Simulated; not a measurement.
# Ti: a free sheet, part 2 of 2

What shape and bands does Ti as a triangular sheet take? The runs shown use LAPW, norm-conserving and crystal datasets. Companion runs by PAW are cited. Its runs: the reference run (LAPW, norm-conserving and crystal datasets); cell and atoms relaxed in the plane (LAPW); field of 0.1 V/Å along the normal (LAPW); plane scaled by 1.06 (LAPW).

DFT PBE; a cell built from a prototype (triangular sheet), not taken from measurement. «Crystal datasets» are all-electron PAW datasets made for this crystal. Earlier steps stand in the parts before.

## 7. The relaxed sheet, crystal datasets

Contents of input.yaml:

```yaml
crystal:
  lattice:
    - [2.6654937221, 0.0, 0.0]
    - [-1.3327468611, 2.308385277, 0.0]
    - [0.0, 0.0, 16.0]
  atoms:
    - { symbol: Ti, position: [0.0, 0.0, 0.5] }
kpoints:
  mp_grid: { grid: [15, 15, 1] }
scf:
  occupations: { method: fermi_dirac, width: 0.03 }
hamiltonian:
  xc: pbe
  pseudopotentials: { kind: all_electron, datasets: crystal }
output:
  forces: true
  stress: true
  eigenvalues: true
  efg: { contact_densities: true }
efield:
  axis: 3
  amplitude: 0
  dipole_correction: true
```

Command:

```sh
$ dft run input.yaml --threads 2 --pin off --max-ram 4096MiB --backend cpu --events-out ev --progress --plain --runs-dir out
```

Output:

```text
hamiltonian.pseudopotentials.datasets: crystal makes datasets for this crystal and solves the spheres of its atoms anew in each pass: cutoff 240.0 eV, the density's 1200.0 eV; for an error of 0.50 meV an atom under PBE, 0.5 meV for the cell; an energy difference from a run of another recipe may be off by several times the error for the cell, under r2SCAN by more, where some 0.1 meV an atom stays at smaller errors; Ti in spheres of 1.328 Å, 4 of its electrons in bands, 8 on its site; only band paths and densities of states list, in semicore columns, the levels of the semicore shells that are solved separately: 3s of Ti, 3p of Ti
band count auto-derived: 7 (N_el = 4.0; filled up to band 2; 6 by the electrons, moments and atoms)
Engine: dft
Pseudopotentials: kind: all_electron
Pseudopotential: Ti, paw, valence charge 12, recommended cutoff 240 eV (normal), Koelling and Harmon's equation, gaussian nucleus
Functional definition: PBE
  parameter kappa = 0.804
  parameter beta = 0.06672455060314922
  exchange = pbe_x(kappa = kappa, mu = beta*pi^2/3)
  correlation = pbe_c(beta = beta)
Crystal: 1 atoms, lattice volume = 98.448 Å³
Basis set: ecut = 240 eV, 839 PW (Γ), exchange–correlation on 32×32×192 points (8 copies of the dense FFT grid, shifted against one another)
Bands: 7, of which v1, the nominal top of the filled ones, is band 2 counted from 1 (1 counted from 0)
Symmetry: 12 space group operations
k-points: 27 of 225
Non-local potential: Ti, projectors of the file, l = 0: 1, l = 1: 1, l = 2: 2
PAW form: soft (Blöchl's): semilocal exchange-correlation on the pseudo side does not see the compensation charge
PAW one-centre angular grid: Ti, 590 points (default); XC on its mesh's 1939 points in the sphere
Initial density: superposition of atomic densities (neutral atoms: chi_scale 0, normalization atom)
Initial wavefunctions: pseudopotential atomic-orbital guess
Functional: x = pbe(κ = 0.804, μ = 0.2195149727645171), c = pbe(β = 0.06672455060314922)
iter 1 solved again at ethr=7.02e-2 eV; its pass at ethr=1.00e-1 eV (dr2=2.81e0 eV) is discarded
SCF iter   1: F=—  HF=-23232.170205 eV  |F-HF|=—  |Δ(HF+E_count)|=         —  Δρ=3.28e-2  dr2=2.92e0  ethr=7.02e-2  p=0.000 e·Å  D=2.02e-14 V/Å  ΔV_dip=-0.00 eV  dr2_dipole=3.22e-28  V_vac-E_F(+/−)=7.74/7.74 eV  ⟨swp⟩=2.0  Hψ=1173  notcnv=0
efield: sawtooth ramp at fractional position 0.9500 (placed from the atoms, in the widest stretch of the axis that holds none; the zero of the levels goes with the place), width 0.1000; the density the first Hamiltonian is built on has a dipole p = 0.000 e·Å; the dipole correction subtracts the counter field D = 2.02e-14 V/Å, which shifts the + side's vacuum level by -0.00 eV against the − side's; the planar-averaged density in the ramp window peaks in size at 1.1e-6 e/Å³
preconditioner: auto → LDOS  [metal: Δε(μ)=0.027 eV  Ē_g=4.412 eV  σ=0.030 eV  W_gap=0.21  n_scr=8 (ndim 8)  ℏωp=7.5 eV  f_vac=0.594  D(μ)=4.32/eV (n_scr^D=32)  β→1.0]
SCF iter   2: F=—  HF=-23231.435626 eV  |F-HF|=—  |Δ(HF+E_count)|=   7.35e-1  Δρ=2.12e-2  dr2=4.65e-1  ethr=7.02e-2  p=-0.000 e·Å  D=-8.60e-12 V/Å  ΔV_dip=0.00 eV  dr2_dipole=3.36e-21  V_vac-E_F(+/−)=5.65/5.65 eV  ⟨swp⟩=2.1  Hψ=383  notcnv=0  defer=2
iter 3 solved again at ethr=9.08e-4 eV; its pass at ethr=1.16e-2 eV (dr2=3.63e-2 eV) is discarded
SCF iter   3: F=—  HF=-23231.446559 eV  |F-HF|=—  |Δ(HF+E_count)|=   1.09e-2  Δρ=6.60e-3  dr2=3.60e-2  ethr=9.08e-4  p=0.000 e·Å  D=2.80e-9 V/Å  ΔV_dip=-0.00 eV  dr2_dipole=7.05e-16  V_vac-E_F(+/−)=4.78/4.78 eV  ⟨swp⟩=3.0  Hψ=1101  notcnv=0  defer=3
SCF iter   4: F=—  HF=-23231.444574 eV  |F-HF|=—  |Δ(HF+E_count)|=   1.99e-3  Δρ=1.63e-3  dr2=6.67e-3  ethr=9.00e-4  p=-0.000 e·Å  D=-2.89e-8 V/Å  ΔV_dip=0.00 eV  dr2_dipole=6.22e-14  V_vac-E_F(+/−)=4.67/4.67 eV  ⟨swp⟩=2.8  Hψ=400  notcnv=0  defer=4
SCF iter   5: F=—  HF=-23231.445899 eV  |F-HF|=—  |Δ(HF+E_count)|=   1.32e-3  Δρ=5.61e-4  dr2=1.18e-3  ethr=1.67e-4  p=0.000 e·Å  D=3.91e-9 V/Å  ΔV_dip=-0.00 eV  dr2_dipole=9.40e-14  V_vac-E_F(+/−)=4.52/4.52 eV  ⟨swp⟩=3.6  Hψ=617  notcnv=0  defer=13
SCF iter   6: F=—  HF=-23231.445901 eV  |F-HF|=—  |Δ(HF+E_count)|=   2.43e-6  Δρ=2.46e-4  dr2=2.02e-4  ethr=2.94e-5  p=-0.000 e·Å  D=-2.07e-8 V/Å  ΔV_dip=0.00 eV  dr2_dipole=1.32e-13  V_vac-E_F(+/−)=4.45/4.45 eV  ⟨swp⟩=3.1  Hψ=371  notcnv=0  defer=11
SCF iter   7: F=—  HF=-23231.445949 eV  |F-HF|=—  |Δ(HF+E_count)|=   4.84e-5  Δρ=1.74e-4  dr2=3.46e-5  ethr=5.05e-6  p=0.000 e·Å  D=3.98e-8 V/Å  ΔV_dip=-0.00 eV  dr2_dipole=1.08e-12  V_vac-E_F(+/−)=4.40/4.40 eV  ⟨swp⟩=3.1  Hψ=340  notcnv=0  defer=3
SCF iter   8: F=—  HF=-23231.445948 eV  |F-HF|=—  |Δ(HF+E_count)|=   1.86e-6  Δρ=4.57e-5  dr2=3.21e-6  ethr=8.66e-7  p=-0.000 e·Å  D=-1.13e-8 V/Å  ΔV_dip=0.00 eV  dr2_dipole=5.58e-14  V_vac-E_F(+/−)=4.40/4.40 eV  ⟨swp⟩=2.5  Hψ=287  notcnv=0  defer=2
SCF iter   9: F=—  HF=-23231.445947 eV  |F-HF|=—  |Δ(HF+E_count)|=   1.04e-7  Δρ=1.13e-5  dr2=1.70e-7  ethr=8.03e-8  p=0.000 e·Å  D=2.84e-8 V/Å  ΔV_dip=-0.00 eV  dr2_dipole=5.35e-13  V_vac-E_F(+/−)=4.40/4.40 eV  ⟨swp⟩=2.9  Hψ=299  notcnv=0  defer=2
SCF iter  10: F=—  HF=-23231.445948 eV  |F-HF|=—  |Δ(HF+E_count)|=   9.76e-8  Δρ=6.59e-6  dr2=5.23e-8  ethr=4.24e-9  p=-0.000 e·Å  D=-5.22e-8 V/Å  ΔV_dip=0.00 eV  dr2_dipole=1.81e-12  V_vac-E_F(+/−)=4.40/4.40 eV  ⟨swp⟩=3.4  Hψ=321  notcnv=0  defer=2
SCF iter  11: F=-23231.445948 eV  HF=-23231.445948 eV  |F-HF|=5.78e-10  |Δ(HF+E_count)|=  3.13e-10  Δρ=7.36e-7  dr2=4.96e-10  ethr=1.31e-9  p=0.000 e·Å  D=8.42e-8 V/Å  ΔV_dip=-0.00 eV  dr2_dipole=3.90e-12  V_vac-E_F(+/−)=4.40/4.40 eV  ⟨swp⟩=2.2  Hψ=266  notcnv=0  defer=1
SCF 1 converged in 11 iterations: F = -23231.445947 eV  dr2 = 4.96e-10
  Residual-converged pass: ⟨swp⟩=4.9  Hψ=392  notcnv=0  max |occ|·‖R‖ = 3.7e-6 eV (tolerance 3.7e-6 eV)  dr2=3.81e-10  dr2_onsite=2.60e-10  max |Δocc| = 1.5e-9
SCF converged after 11 iterations
Free energy (F): -23231.445947 eV
Harris-Foulkes:  -23231.445947 eV  (|F-HF|=5.78e-10)
Internal energy: -23231.438271 eV  (E = F + TS)
E sigma→0 (E₀):  -23231.442109 eV
Entropy (-TS):   -0.007676 eV (-7.676 meV/atom)
Past the cutoff: the bands carry plane waves up to 1.75 times it, of which those up to 1.5 times it add -0.000413 eV an atom, each by itself; the spheres take 0.000304 eV an atom off the energy for waves past 1.75 times it
By the cutoff:   a pressure is off by up to 0.005 GPa (1.2 times the spheres' own share and the shells' term, over an atom's volume, and 0.004 GPa: a bound that held against runs at twice the plane waves)
Past the cutoffs: a stress includes 0.0004 GPa for waves and charges beyond them, in addition to the slope of what the spheres take
In the spheres:  the bands' charges fall short by 1.3e-6 e at most (sound up to 1e-3), those of shells solved beside the bands by 9.4e-9 e (sound up to 5e-4)
Fermi energy:    -1.066353 eV
Dipole field:    D = -0.000004 V/Å  (p = -0.000002 e·Å, saw-weighted, corrected)
Work function:   Φ+ = 4.3982 eV   Φ− = 4.3981 eV
Levels:          The Fermi level and band energies are counted from a zero that moves with the ramp; work functions are not
--- Per-component energies (eV) ---
  The terms above E_closure are by the made datasets' own strengths, without shells solved beside the bands.
--- Forces (eV/Å), atoms counted from 1 ---
  atom   1  Ti     0.00000000     0.00000000     0.00000406
  max |Σ_I F_I| component: 4.06e-6 eV/Å
--- Stress (GPa, compression-positive) ---
       -0.079332       0.000000       0.000000
        0.000000      -0.079332      -0.000000
        0.000000      -0.000000      -0.000016
  P = ⅓ Tr σ = -0.0529 GPa (-0.529 kbar)
  It holds what live shells' own plane waves past their cutoff add
--- PAW observables at the nuclei: V_zz in 10²¹ V/m², potentials from the cell's mean, atoms counted from 1 ---
  atom   1  Ti V_zz =    -0.091904   η = 0.0000   by run symmetry: allowed
            electrostatic potential = -2516.436825 V   contact ρ = 56838.667225 e/Å³
--- Band table (eV; the first three rows and the last of 27) ---
  k-point 0: bands = ["-5.2606", "-1.3696", "-0.9133", "0.1586", "0.1586"]
  k-point 1: bands = ["-5.0917", "-1.2821", "-0.9243", "0.0372", "0.2777"]
  k-point 2: bands = ["-4.6099", "-1.0412", "-0.9848", "-0.2573", "0.6244"]
  k-point 26: bands = ["-0.8900", "-0.8900", "-0.6443", "-0.6443", "1.3401"]
```

Wall time 2.7 s (2 threads of Arm Neoverse V1, shared host); peak memory 0.35 GiB.

This run gives: no gap; Vzz Ti -0.09 (η = 0.00) (10²¹ V/m²); work function 4.40 eV.

## 8. All runs together

The PAW rows are taken from companion runs at the same settings.

| run | gap (eV) | work function (eV; upper / lower face where they differ) | time |
| --- | --- | --- | --- |
| Relaxed sheet, LAPW | none | 4.40 | 8.3 s |
| Field of 0.1 V/Å along the normal, LAPW | none | – | 7 s |
| Plane scaled by 1.06, LAPW | none | 4.18 | 6.2 s |
| Relaxed sheet, norm-conserving | none | 4.40 | 5.8 s |
| Relaxed sheet, crystal datasets | none | 4.40 | 2.7 s |
| Relaxed sheet, PAW | none | 4.40 | 3.6 s |
| Field of 0.1 V/Å along the normal, PAW | none | – | 3.2 s |
| Plane scaled by 1.06, PAW | none | 4.18 | 3.5 s |

## 9. What came out

What follows sums up all 2 parts.

| quantity | value |
| --- | --- |
| lattice a, b (LAPW) | 2.661, 2.661 Å |
| lattice a, b (PAW) | 2.665, 2.665 Å |
| thickness (LAPW) | 0.00 Å |
| thickness (PAW) | 0.00 Å |
| gap (LAPW) | none |
| work function (LAPW) | 4.40 eV |

In words: The sheet relaxes to a = 2.661 Å and is flat, as a cell of one atom must be (LAPW). There is no gap at this level; the crystal is a metal here.
